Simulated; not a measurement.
Structure: TiOS as a Janus 1T monolayer, at its r2SCAN minimum. The sheet's in-plane cell has a = 3.167 Å, b = 3.167 Å (γ = 120.0°), and its outermost atoms lie 2.36 Å apart along the normal. Ti has 3 O at 1.99 Å and 3 S at 2.41 Å; O has 3 Ti at 1.99 Å; S has 3 Ti at 2.41 Å.

```
CELL_PARAMETERS angstrom
3.16677 0.00000 0.00000
-1.58338 2.74250 0.00000
0.00000 0.00000 29.53605
ATOMIC_POSITIONS crystal
Ti 0.00000 0.00000 0.31361
O 0.33333 0.66667 0.34021
S 0.66667 0.33333 0.26032
```
The sheet repeats along a and b alone.

3 runs of a plane-wave code on this cell differ in the functional (and in the settings that go with it). Levels are in eV from each run's valence top; v1 is the last filled band, c1 the first empty one.

Run A, mean stress -0.4 N/m (compression positive):
```tsv
point	v5	v3	v1	c1	c2	c3
Γ	-6.15	-2.81	0.00	1.37	1.37	2.39
M	-5.51	-4.32	-1.75	1.58	2.43	2.49
K	-5.70	-3.79	-3.05	1.79	2.12	2.85
```

Run B, mean stress -1.2 N/m (compression positive):
```tsv
point	v5	v3	v1	c1	c2	c3
Γ	-6.68	-3.04	0.00	2.30	2.30	3.41
M	-6.04	-4.69	-1.88	2.52	3.51	3.59
K	-6.17	-4.05	-3.29	2.81	3.17	3.83
```

Run C, mean stress -0.9 N/m (compression positive):
```tsv
point	v5	v3	v1	c1	c2	c3
Γ	-6.53	-2.99	0.00	2.11	2.11	3.20
M	-5.88	-4.60	-1.86	2.33	3.29	3.38
K	-6.06	-4.01	-3.25	2.61	2.96	3.66
```

Q: Match the runs to r2SCANh, PBE0, r2SCAN0.

A: A is r2SCANh, B is r2SCAN0, C is PBE0. In order of the gap: r2SCANh 1.37, PBE0 2.11, r2SCAN0 2.30 eV.

Note: simulated data, non-magnetic, for a generated structure that need not be the stable one.

The program warns that its thresholds are loose for a hybrid's stress.

The meshes of the hybrids are coarse, so their gaps aren't converged to the digits shown.

For some runs the program warns that the potential is rough where the density is thin, which bears on empty states near the vacuum.

Wall times with 3 atoms in the input: PBE band structure, 4.4 s; PBE relaxation, 26 s; r2SCAN relaxation, 27 s; PBE0 single point, 79 s; r2SCANh single point, 1.8 min; r2SCAN0 single point, 2.3 min. They ran on 4 threads of Arm Neoverse V2. Launch command: `dft run input.yaml --threads 4 --pin off --max-ram 5529MiB --backend cpu --events-out ev --progress --plain --runs-dir out`. Each time covers all that its run computed. The hosts were shared, so the times are rough. The program was a development build.
